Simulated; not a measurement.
Input

```yaml
crystal:
  lattice:
    - [-1.5657954897, 1.5657954897, 1.5657954897]
    - [1.5657954897, -1.5657954897, 1.5657954897]
    - [1.5657954897, 1.5657954897, -1.5657954897]
  atoms:
    - { symbol: Mo, position: [0.0, 0.0, 0.0] }
hamiltonian:
  xc: pbesol
  pseudopotentials:
    kind: paw
    paw:
      Mo: "pseudopotentials/Mo.paw"
basis:
  ecutwfc: 420
  fft_grid_basis: typed
kpoints:
  mp_grid: { grid: [23, 23, 23], shift: [0, 0, 0] }
magnetization:
  spin_polarized: false
scf:
  occupations: { method: fermi_dirac, width: 0.1 }
```

Terminal output

```
Warning: the record states the generating functional pbe (its physics header spells it `PBE`), which answers neither for hamiltonian.xc's functional nor for the pbesol family's — results may be inconsistent (PPs are generated against a specific XC)
Engine: dft, x86_64-unknown-linux-gnu
Pseudopotentials: kind: paw
Pseudopotential: Mo, paw, valence charge 14, recommended cutoff 420 eV (normal) 
Functional definition: PBEsol
  exchange = pbesol_x
  correlation = pbesol_c
Crystal: 1 atoms, lattice volume = 15.356 Å³
Basis set: ecut = 420 eV, 321 PW (Γ)
Bands: 11, of which v1, the nominal top of the filled ones, is band 7 counted from 1 (6 counted from 0)
Symmetry: 48 space group operations
Space group: Im-3m (ITA 229), of the structure as read, at distance tolerance 2.5e-5 Å
k-points: 364 of 12167
Non-local potential: Mo, projectors of the file, l = 0: 3, l = 1: 2, l = 2: 2, l = 3: 1
PAW form: soft (Blöchl's): semilocal exchange-correlation on the pseudo side does not see the compensation charge
PAW frozen core: Mo, regenerated for the run's functional, and the local potential with it (the file was generated under x = pbe(κ = 0.804, μ = 0.2195149727645171), c = pbe(β = 0.06672455060314922))
PAW one-centre angular grid: Mo, 590 points (default); XC on 64 Gauss nodes
Initial density: superposition of atomic densities (neutral atoms: chi_scale 0, normalization atom), corrected by the library's trained network
Initial wavefunctions: pseudopotential atomic-orbital guess
Functional: x = pbesol(κ = 0.804, μ = 0.12345679012345678), c = pbesol(β = 0.046)
SCF iter   1: F=—  HF=-4897.482757 eV  |F-HF|=—  |Δ(HF+E_count)|=         —  Δρ=6.16e-3  dr2=4.01e-3  ethr=1.77e-3  ⟨swp⟩=5.0  Hψ=23366  notcnv=0
SCF iter   2: F=—  HF=-4897.481369 eV  |F-HF|=—  |Δ(HF+E_count)|=   1.39e-3  Δρ=2.29e-3  dr2=2.17e-4  ethr=2.86e-5  ⟨swp⟩=2.3  Hψ=8688  notcnv=0
SCF iter   3: F=—  HF=-4897.481347 eV  |F-HF|=—  |Δ(HF+E_count)|=   2.28e-5  Δρ=9.09e-4  dr2=3.27e-5  ethr=1.55e-6  ⟨swp⟩=1.0  Hψ=4000  notcnv=0
SCF iter   4: F=—  HF=-4897.481346 eV  |F-HF|=—  |Δ(HF+E_count)|=   4.24e-7  Δρ=4.45e-5  dr2=9.83e-8  ethr=2.34e-7  ⟨swp⟩=1.2  Hψ=4445  notcnv=0
iter 5 did not close the SCF: its close was put off for the readings that it lacked (scf_convergence_deferred on its scf_iter line)
SCF iter   5: F=-4897.481346 eV  HF=-4897.481346 eV  |F-HF|=2.25e-9  |Δ(HF+E_count)|=   6.70e-8  Δρ=5.49e-6  dr2=3.60e-9  ethr=7.02e-10  ⟨swp⟩=2.2  Hψ=5886  notcnv=0
SCF iter   6: F=-4897.481346 eV  HF=-4897.481346 eV  |F-HF|=1.73e-11  |Δ(HF+E_count)|=  9.00e-10  Δρ=9.82e-7  dr2=6.73e-11  ethr=2.57e-11  ⟨swp⟩=1.0  Hψ=11123  notcnv=0
SCF 1 converged in 6 iterations: F = -4897.481346 eV  dr2 = 6.73e-11
SCF converged after 6 iterations
Free energy (F): -4897.481346 eV
Harris-Foulkes:  -4897.481346 eV  (|F-HF|=1.73e-11)
Internal energy: -4897.462232 eV  (E = F + TS)
E sigma→0 (E₀):  -4897.471789 eV
Entropy (-TS):   -0.019114 eV (-19.114 meV/atom)
Fermi energy:    21.404575 eV
--- Per-component energies (eV) ---
  E_band       = -50.407451
  E_kinetic    = 441.530574
  E_local      = -772.160219  (includes V_loc(G=0)·N_el)
  E_nonlocal   = 144.545413
  E_hartree    = 254.846119
  E_xc         = -182.686714
  E_vxc        = -228.846473  (∫ρ·V_xc dr)
  E_paw        = -3143.826386  (= ΣΔE_a)
  E_vpaw       = -145.169273  (= ΣTr[D̂ρ^β])
  E_aug_tail   = 0.000041  (compensation charges beyond the density's cutoff)
  E_ewald      = -1639.920360
  E_core_change = 0.209299  (= ΣΔE_core)
  E_smearing   = -0.019114  (= −TS)
  E_closure    = 0.000000  (closes the sum)
  Σ components = -4897.481346   (vs F -4897.481346, Δ=0.00e0)
```

Timing: a run of the calculation behind this took 0.53 s on 4 threads (processor not recorded). The program was a development build.
